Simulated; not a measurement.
# AlCu5 (element-swapped structure): how the settings move a single-point run

Question: which choices in the input matter for AlCu5 (element-swapped structure)?

Computed with an electronic-structure code (reference: DFT r2SCAN, plane waves, PAW, scalar-relativistic, no spin polarisation, unless a step's input says otherwise).

### Step 1. The system as given

Symmetry: P6/mmm, No. 191, hexagonal system. Conventional cell: a = 4.675 Å, b = 4.675 Å, c = 3.785 Å, α = 90.00°, β = 90.00°, γ = 120.00°. Al (site symmetry 6/mmm) has 18 Cu at 2.70 to 3.01 Å as nearest neighbours. Around Cu (site symmetry -6m2) lie 6 Cu at 2.32 Å. Cu (site symmetry mmm) is surrounded by 8 Cu at 2.32 to 2.34 Å.

As a file:

```
Al Cu
1.0
     4.67516    0.00000    0.00000
    -2.33758    4.04881    0.00000
     0.00000    0.00000    3.78537
Al Cu
1 5
Direct
  0.00000 0.00000 0.00000
  0.33330 0.66670 0.00000
  0.66660 0.33330 0.00000
  0.50000 0.00000 0.50000
  0.50000 0.50000 0.50000
  0.00000 0.50000 0.50000
```

### Step 2. Reference

The input, input.yaml:

```yaml
crystal:
  lattice:
    - [4.675156, 0.0, 0.0]
    - [-2.337578, 4.048808, 0.0]
    - [0.0, 0.0, 3.785368]
  atoms:
    - { symbol: Al, position: [0.0, 0.0, 0.0] }
    - { symbol: Cu, position: [0.3333, 0.6667, 0.0] }
    - { symbol: Cu, position: [0.6666, 0.3333, 0.0] }
    - { symbol: Cu, position: [0.5, 0.0, 0.5] }
    - { symbol: Cu, position: [0.5, 0.5, 0.5] }
    - { symbol: Cu, position: [0.0, 0.5, 0.5] }
  symmetry: { tolerance: 0.0003 }
kpoints:
  mp_grid: { grid: [5, 5, 5], shift: [0, 0, 0] }
magnetization:
  spin_polarized: false
scf:
  occupations: { method: gaussian, width: 0.0559 }
hamiltonian:
  pseudopotentials: { kind: paw }
  xc: r2scan
basis:
  ecutwfc: 500
output:
  forces: true
  stress: true
  eigenvalues: true
```

Started as:

```
$ dft run input.yaml --threads 1 --pin off --max-ram 2560MiB --backend cpu --events-out ev --progress --plain --runs-dir out
```

Output (excerpt; [...] marks lines left out):

```text
Warning: the atoms were moved onto the symmetric positions of the space group found under crystal.symmetry.tolerance 3.0e-4 (fractional; no operation is sought that the atoms, as they stand in a round, miss by more than twice it, and no atom is moved by as much as it), and the run uses [...]
Warning: RAYON_NUM_THREADS=1 ignored (pool sized by the plan → 1); use --threads N
[...]
Pseudopotentials: kind: paw
Pseudopotential: Al, paw, valence charge 3, recommended cutoff 500 eV (meta_gga), Al.paw
Pseudopotential: Cu, paw, valence charge 19, recommended cutoff 500 eV (meta_gga), Cu.paw
Functional definition: r2SCAN
[...]
Crystal: 6 atoms, lattice volume = 71.653 Å³
Basis set: ecut = 500 eV, 1843 PW (Γ), exchange–correlation on 144×144×120 points (64 copies of the dense FFT grid, shifted against one another)
Bands: 59, of which v1, the nominal top of the filled ones, is band 49 counted from 1 (48 counted from 0)
Symmetry: 24 space group operations
Space group: P6/mmm (ITA 191), of the structure as read, at distance tolerance 1.2e-3 Å
k-points: 15 of 125
[...]
SCF iter   1: F=—  HF=-33695.552880 eV  |F-HF|=—  |Δ(HF+E_count)|=         —  Δρ=3.77e-2  dr2=6.06e-1  dr2_τ=7.14e-3  ethr=1.77e-3  ⟨swp⟩=5.8  Hψ=3219  notcnv=0  defer=11
[...]
SCF iter  12: F=-33695.460800 eV  HF=-33695.460800 eV  |F-HF|=1.67e-8  |Δ(HF+E_count)|=   1.59e-8  Δρ=5.66e-6  dr2=1.55e-8  dr2_τ=1.51e-10  ethr=4.53e-11  ⟨swp⟩=2.1  Hψ=2938  notcnv=0
[...]
SCF converged after 12 iterations
Free energy (F): -33695.460800 eV
[...]
E sigma→0 (E₀):  -33695.456003 eV
Entropy (-TS):   -0.009593 eV (-1.599 meV/atom)
Fermi energy:    15.834082 eV
[...]
--- Forces (eV/Å), atoms counted from 1 ---
  atom   1  Al     0.00000000     0.00000000     0.00000000
  atom   2  Cu    -0.00000000    -0.00000000     0.00000000
  atom   3  Cu    -0.00000000     0.00000000    -0.00000000
  atom   4  Cu     0.00000000     0.00000000     0.00000000
  atom   5  Cu     0.00000000     0.00000000     0.00000000
  atom   6  Cu     0.00000000    -0.00000000     0.00000000
[...]
--- Stress (GPa, compression-positive) ---
       11.746367      -0.000000       0.000000
       -0.000000      11.746367       0.000000
        0.000000       0.000000      27.118736
  P = ⅓ Tr σ = 16.8705 GPa (168.705 kbar)
--- Band table (eV; the first three rows and the last of 15) ---
[...]
```

It took 6.8 s on 1 thread, shared host; peak memory 0.57 GiB.

### Step 3. Variant: dispersion d3bjatm

input.yaml: that of step 2 with these lines changed.

```diff
@@ -22,2 +22,3 @@
   xc: r2scan
+  dispersion: d3bjatm
 basis:
@@ -28 +29,5 @@
   eigenvalues: true
+  write_density: true
+  write_potential: true
+  elf: true
+  volumetric_format: npy
```

Started as:

```
$ dft run input.yaml --threads 1 --pin off --max-ram 2560MiB --backend cpu --events-out ev --progress --plain --runs-dir out
```

Output (excerpt; [...] marks lines left out):

```text
Warning: the atoms were moved onto the symmetric positions of the space group found under crystal.symmetry.tolerance 3.0e-4 (fractional; no operation is sought that the atoms, as they stand in a round, miss by more than twice it, and no atom is moved by as much as it), and the run uses [...]
Warning: RAYON_NUM_THREADS=1 ignored (pool sized by the plan → 1); use --threads N
[...]
Pseudopotentials: kind: paw
Pseudopotential: Al, paw, valence charge 3, recommended cutoff 500 eV (meta_gga), Al.paw
Pseudopotential: Cu, paw, valence charge 19, recommended cutoff 500 eV (meta_gga), Cu.paw
Functional definition: r2SCAN
[...]
Crystal: 6 atoms, lattice volume = 71.653 Å³
Basis set: ecut = 500 eV, 1843 PW (Γ), exchange–correlation on 144×144×120 points (64 copies of the dense FFT grid, shifted against one another)
Bands: 59, of which v1, the nominal top of the filled ones, is band 49 counted from 1 (48 counted from 0)
Symmetry: 24 space group operations
Space group: P6/mmm (ITA 191), of the structure as read, at distance tolerance 1.2e-3 Å
k-points: 15 of 125
[...]
SCF iter   1: F=—  HF=-33696.733486 eV  |F-HF|=—  |Δ(HF+E_count)|=         —  Δρ=3.77e-2  dr2=6.06e-1  dr2_τ=7.14e-3  ethr=1.77e-3  ⟨swp⟩=5.8  Hψ=3219  notcnv=0  defer=11
[...]
SCF iter  12: F=-33696.641406 eV  HF=-33696.641406 eV  |F-HF|=1.67e-8  |Δ(HF+E_count)|=   1.59e-8  Δρ=5.65e-6  dr2=1.55e-8  dr2_τ=1.51e-10  ethr=4.53e-11  ⟨swp⟩=5.2  Hψ=4877  notcnv=0
[...]
SCF converged after 12 iterations
Free energy (F): -33696.641406 eV
[...]
E sigma→0 (E₀):  -33696.636609 eV
Entropy (-TS):   -0.009593 eV (-1.599 meV/atom)
Fermi energy:    15.834082 eV
[...]
--- Forces (eV/Å), atoms counted from 1 ---
  atom   1  Al     0.00000000     0.00000000     0.00000000
  atom   2  Cu     0.00000000     0.00000000     0.00000000
  atom   3  Cu    -0.00000000     0.00000000    -0.00000000
  atom   4  Cu    -0.00000000    -0.00000000     0.00000000
  atom   5  Cu    -0.00000000    -0.00000000     0.00000000
  atom   6  Cu     0.00000000    -0.00000000     0.00000000
[...]
--- Stress (GPa, compression-positive) ---
        9.925547      -0.000000       0.000000
       -0.000000       9.925547       0.000000
        0.000000       0.000000      25.308514
  P = ⅓ Tr σ = 15.0532 GPa (150.532 kbar)
--- Band table (eV; the first three rows and the last of 15) ---
[...]
```

It took 8.3 s on 1 thread, shared host; peak memory 0.57 GiB.

The energy moves by -196.8 meV/atom, nearly all of it the dispersion term itself (-196.8 meV/atom); that offset belongs to the model and is no gain or loss of stability; the pressure goes from 16.9 to 15.1 GPa.

### Step 4. Changing settings: dr2_threshold 1.0e-09, accuracy high

input.yaml: that of step 2 with these lines changed.

```diff
@@ -19,2 +19,3 @@
   occupations: { method: gaussian, width: 0.0559 }
+  convergence: { dr2_threshold: 1.0e-09 }
 hamiltonian:
@@ -28 +29,2 @@
   eigenvalues: true
+accuracy: high
```

Started as:

```
$ dft run input.yaml --threads 1 --pin off --max-ram 2560MiB --backend cpu --events-out ev --progress --plain --runs-dir out
```

Output (excerpt; [...] marks lines left out):

```text
Warning: the atoms were moved onto the symmetric positions of the space group found under crystal.symmetry.tolerance 3.0e-4 (fractional; no operation is sought that the atoms, as they stand in a round, miss by more than twice it, and no atom is moved by as much as it), and the run uses [...]
Warning: output.stress: scf.convergence.dr2_threshold = 1e-9 eV is looser than the 6e-10 eV advised for a printed stress (1e-10 eV for each atom of the cell: 6). What an SCF threshold leaves in a stress goes as its square root, and in the free energy as the threshold itself, and one [...]
Warning: RAYON_NUM_THREADS=1 ignored (pool sized by the plan → 1); use --threads N
[...]
Pseudopotentials: kind: paw
Pseudopotential: Al, paw, valence charge 3, recommended cutoff 500 eV (meta_gga), Al.paw
Pseudopotential: Cu, paw, valence charge 19, recommended cutoff 500 eV (meta_gga), Cu.paw
Functional definition: r2SCAN
[...]
Crystal: 6 atoms, lattice volume = 71.653 Å³
Basis set: ecut = 500 eV, 1843 PW (Γ), exchange–correlation on 225×225×160 points (125 copies of the dense FFT grid, shifted against one another)
Bands: 59, of which v1, the nominal top of the filled ones, is band 49 counted from 1 (48 counted from 0)
Symmetry: 24 space group operations
Space group: P6/mmm (ITA 191), of the structure as read, at distance tolerance 1.2e-3 Å
k-points: 15 of 125
[...]
SCF iter   1: F=—  HF=-33695.552884 eV  |F-HF|=—  |Δ(HF+E_count)|=         —  Δρ=3.77e-2  dr2=6.06e-1  dr2_τ=7.14e-3  ethr=1.77e-3  ⟨swp⟩=5.8  Hψ=3219  notcnv=0  defer=11
[...]
SCF iter  14: F=-33695.460806 eV  HF=-33695.460806 eV  |F-HF|=0.00e0  |Δ(HF+E_count)|=  5.09e-10  Δρ=6.27e-7  dr2=1.51e-10  dr2_τ=3.03e-12  ethr=1.02e-12  ⟨swp⟩=8.9  Hψ=3640  notcnv=0
[...]
SCF converged after 14 iterations
Free energy (F): -33695.460806 eV
[...]
E sigma→0 (E₀):  -33695.456009 eV
Entropy (-TS):   -0.009594 eV (-1.599 meV/atom)
Fermi energy:    15.834105 eV
[...]
--- Forces (eV/Å), atoms counted from 1 ---
  atom   1  Al     0.00000000     0.00000000     0.00000000
  atom   2  Cu    -0.00000000    -0.00000000     0.00000000
  atom   3  Cu    -0.00000000     0.00000000    -0.00000000
  atom   4  Cu    -0.00000000     0.00000000     0.00000000
  atom   5  Cu     0.00000000     0.00000000     0.00000000
  atom   6  Cu     0.00000000    -0.00000000     0.00000000
[...]
--- Stress (GPa, compression-positive) ---
       11.746419      -0.000000       0.000000
       -0.000000      11.746419       0.000000
        0.000000       0.000000      27.118563
  P = ⅓ Tr σ = 16.8705 GPa (168.705 kbar)
--- Band table (eV; the first three rows and the last of 15) ---
[...]
```

Run time: 7.2 s. Hardware: 1 thread, shared host; peak memory 0.93 GiB.

Changing the convergence setting and accuracy level leaves the energy as it was (0.0 meV/atom).

### Step 5. Changing settings: mp_grid.grid [3, 3, 3], scf.algorithm density_mixing, xc revpbe

input.yaml: that of step 2 with these lines changed.

```diff
@@ -14,3 +14,3 @@
 kpoints:
-  mp_grid: { grid: [5, 5, 5], shift: [0, 0, 0] }
+  mp_grid: { grid: [3, 3, 3], shift: [0, 0, 0] }
 magnetization:
@@ -19,5 +19,6 @@
   occupations: { method: gaussian, width: 0.0559 }
+  algorithm: density_mixing
 hamiltonian:
   pseudopotentials: { kind: paw }
-  xc: r2scan
+  xc: revpbe
 basis:
```

Started as:

```
$ dft run input.yaml --threads 1 --pin off --max-ram 2560MiB --backend cpu --events-out ev --progress --plain --runs-dir out
```

Output (excerpt; [...] marks lines left out):

```text
Warning: the atoms were moved onto the symmetric positions of the space group found under crystal.symmetry.tolerance 3.0e-4 (fractional; no operation is sought that the atoms, as they stand in a round, miss by more than twice it, and no atom is moved by as much as it), and the run uses [...]
Warning: RAYON_NUM_THREADS=1 ignored (pool sized by the plan → 1); use --threads N
[...]
Pseudopotentials: kind: paw
Pseudopotential: Al, paw, valence charge 3, recommended cutoff 420 eV (normal), Al.paw
Pseudopotential: Cu, paw, valence charge 19, recommended cutoff 420 eV (normal), Cu.paw
Functional definition: revPBE
[...]
Crystal: 6 atoms, lattice volume = 71.653 Å³
Basis set: ecut = 500 eV, 1843 PW (Γ), exchange–correlation on 72×72×60 points (8 copies of the dense FFT grid, shifted against one another)
Bands: 59, of which v1, the nominal top of the filled ones, is band 49 counted from 1 (48 counted from 0)
Symmetry: 24 space group operations
Space group: P6/mmm (ITA 191), of the structure as read, at distance tolerance 1.2e-3 Å
k-points: 6 of 27
[...]
SCF iter   1: F=—  HF=-33682.053595 eV  |F-HF|=—  |Δ(HF+E_count)|=         —  Δρ=1.27e-2  dr2=7.19e-2  ethr=1.77e-3  ⟨swp⟩=6.0  Hψ=1209  notcnv=0  defer=6
[...]
SCF iter   9: F=-33682.037621 eV  HF=-33682.037621 eV  |F-HF|=1.39e-8  |Δ(HF+E_count)|=   1.65e-8  Δρ=4.16e-6  dr2=1.83e-8  ethr=1.02e-10  ⟨swp⟩=6.8  Hψ=1203  notcnv=0
[...]
SCF converged after 9 iterations
Free energy (F): -33682.037621 eV
[...]
E sigma→0 (E₀):  -33682.028496 eV
Entropy (-TS):   -0.018249 eV (-3.041 meV/atom)
Fermi energy:    15.968066 eV
[...]
--- Forces (eV/Å), atoms counted from 1 ---
  atom   1  Al    -0.00000000     0.00000000     0.00000000
  atom   2  Cu     0.00000000     0.00000000     0.00000000
  atom   3  Cu     0.00000000    -0.00000000    -0.00000000
  atom   4  Cu    -0.00000000     0.00000000     0.00000000
  atom   5  Cu     0.00000000     0.00000000     0.00000000
  atom   6  Cu     0.00000000     0.00000000     0.00000000
[...]
--- Stress (GPa, compression-positive) ---
       21.229490       0.000000       0.000000
       -0.000000      21.229490       0.000000
        0.000000       0.000000      37.870962
  P = ⅓ Tr σ = 26.7766 GPa (267.766 kbar)
--- Band table (eV; the first three rows and the last of 6) ---
[...]
```

It took 1.3 s on 1 thread, shared host; peak memory 0.37 GiB.

Total energies don't compare across a change of functional; the pressure goes from 16.9 to 26.8 GPa. The k-point mesh changed too. Cost: 9 SCF cycles against 12, 1.3 s against 6.8 s.

### Step 6. Changing settings: mp_grid.grid [3, 3, 3]

input.yaml: that of step 2 with these lines changed.

```diff
@@ -14,3 +14,3 @@
 kpoints:
-  mp_grid: { grid: [5, 5, 5], shift: [0, 0, 0] }
+  mp_grid: { grid: [3, 3, 3], shift: [0, 0, 0] }
 magnetization:
@@ -28 +28,5 @@
   eigenvalues: true
+  write_density: true
+  write_potential: true
+  elf: true
+  volumetric_format: npy
```

Started as:

```
$ dft run input.yaml --threads 1 --pin off --max-ram 2560MiB --backend cpu --events-out ev --progress --plain --runs-dir out
```

Output (excerpt; [...] marks lines left out):

```text
Warning: the atoms were moved onto the symmetric positions of the space group found under crystal.symmetry.tolerance 3.0e-4 (fractional; no operation is sought that the atoms, as they stand in a round, miss by more than twice it, and no atom is moved by as much as it), and the run uses [...]
Warning: RAYON_NUM_THREADS=1 ignored (pool sized by the plan → 1); use --threads N
[...]
Pseudopotentials: kind: paw
Pseudopotential: Al, paw, valence charge 3, recommended cutoff 500 eV (meta_gga), Al.paw
Pseudopotential: Cu, paw, valence charge 19, recommended cutoff 500 eV (meta_gga), Cu.paw
Functional definition: r2SCAN
[...]
Crystal: 6 atoms, lattice volume = 71.653 Å³
Basis set: ecut = 500 eV, 1843 PW (Γ), exchange–correlation on 144×144×120 points (64 copies of the dense FFT grid, shifted against one another)
Bands: 59, of which v1, the nominal top of the filled ones, is band 49 counted from 1 (48 counted from 0)
Symmetry: 24 space group operations
Space group: P6/mmm (ITA 191), of the structure as read, at distance tolerance 1.2e-3 Å
k-points: 6 of 27
[...]
SCF iter   1: F=—  HF=-33695.150655 eV  |F-HF|=—  |Δ(HF+E_count)|=         —  Δρ=3.80e-2  dr2=6.23e-1  dr2_τ=7.44e-3  ethr=1.77e-3  ⟨swp⟩=6.2  Hψ=1259  notcnv=0  defer=1
[...]
SCF iter  10: F=-33695.058427 eV  HF=-33695.058427 eV  |F-HF|=5.93e-8  |Δ(HF+E_count)|=   4.54e-7  Δρ=1.37e-5  dr2=9.61e-8  dr2_τ=2.86e-10  ethr=1.02e-10  ⟨swp⟩=11.2  Hψ=2485  notcnv=0
[...]
SCF converged after 10 iterations
Free energy (F): -33695.058427 eV
[...]
E sigma→0 (E₀):  -33695.051925 eV
Entropy (-TS):   -0.013004 eV (-2.167 meV/atom)
Fermi energy:    15.733832 eV
[...]
--- Forces (eV/Å), atoms counted from 1 ---
  atom   1  Al     0.00000000    -0.00000000     0.00000000
  atom   2  Cu    -0.00000000    -0.00000000     0.00000000
  atom   3  Cu     0.00000000    -0.00000000    -0.00000000
  atom   4  Cu    -0.00000000     0.00000000     0.00000000
  atom   5  Cu     0.00000000     0.00000000     0.00000000
  atom   6  Cu    -0.00000000     0.00000000     0.00000000
[...]
--- Stress (GPa, compression-positive) ---
       11.846036      -0.000000       0.000000
        0.000000      11.846036       0.000000
        0.000000       0.000000      28.297529
  P = ⅓ Tr σ = 17.3299 GPa (173.299 kbar)
--- Band table (eV; the first three rows and the last of 6) ---
[...]
```

Run time: 3.9 s. Hardware: 1 thread, shared host; peak memory 0.53 GiB.

Changing the k-point mesh moves the energy by +67.1 meV/atom, and the pressure goes from 16.9 to 17.3 GPa. The energy is not variational in the mesh, so the sign tells nothing. The variant is not converged in its settings.

### Step 7. All runs together

```
                                                               run     ending                                     energy change  pressure (GPa)  gap (eV)  force (eV/Å)  cycles   time
                                                         reference  converged                                                 0            16.9      0.00          0.00      12  6.8 s
                                             1: dispersion d3bjatm  converged  -196.8 meV/atom (offset of the dispersion model)            15.1      0.00          0.00      12  8.3 s
                           2: dr2_threshold 1.0e-09, accuracy high  converged                                      0.0 meV/atom            16.9      0.00          0.00      14  7.2 s
3: mp_grid.grid [3, 3, 3], scf.algorithm density_mixing, xc revpbe  converged                                    not comparable            26.8      0.00          0.00       9  1.3 s
                                         4: mp_grid.grid [3, 3, 3]  converged                                    +67.1 meV/atom            17.3      0.00          0.00      10  3.9 s
```

Times don't compare one to one where runs were asked for different outputs or read a saved state (see the inputs); cycles may leave out searches for a lower state.

Residual by cycle in the longest SCF loop of each run; runs are numbered as in the table. The quantity is the density residual dr2, in eV.

```
cycle  reference    run 1    run 2    run 3   run 4
    1      0.606    0.606    0.606   0.0719   0.623
    2     0.0429   0.0429   0.0429  0.00998  0.0795
    3     0.0459   0.0459   0.0459  0.00507  0.0484
    5    0.00159  0.00159  0.00159   5.1e-5  0.0026
    6     7.2e-4   7.2e-4   7.2e-4   6.3e-6  9.4e-4
    7     1.2e-4   1.2e-4   1.2e-4   3.1e-6  8.2e-5
    8     6.8e-6   6.8e-6   6.8e-6   2.8e-7  6.3e-6
    9     3.7e-6   3.7e-6   3.6e-6   1.8e-8  1.1e-6
   10     4.4e-8   4.4e-8   4.4e-8        -  9.6e-8
   12     1.5e-8   1.5e-8   1.4e-8        -       -
   13          -        -   2.1e-9        -       -
   14          -        -  1.5e-10        -       -
```

Of the converged runs whose energies compare with the reference's, «mp_grid.grid [3, 3, 3]» moves the energy most (+67.1 meV/atom). The structure is not at rest: the sound run finds 17 GPa, so these are no properties of the relaxed crystal. 

The reference has limits of its own: its mesh is coarse for a cell with so small a gap or none; the structure is made up and not relaxed.
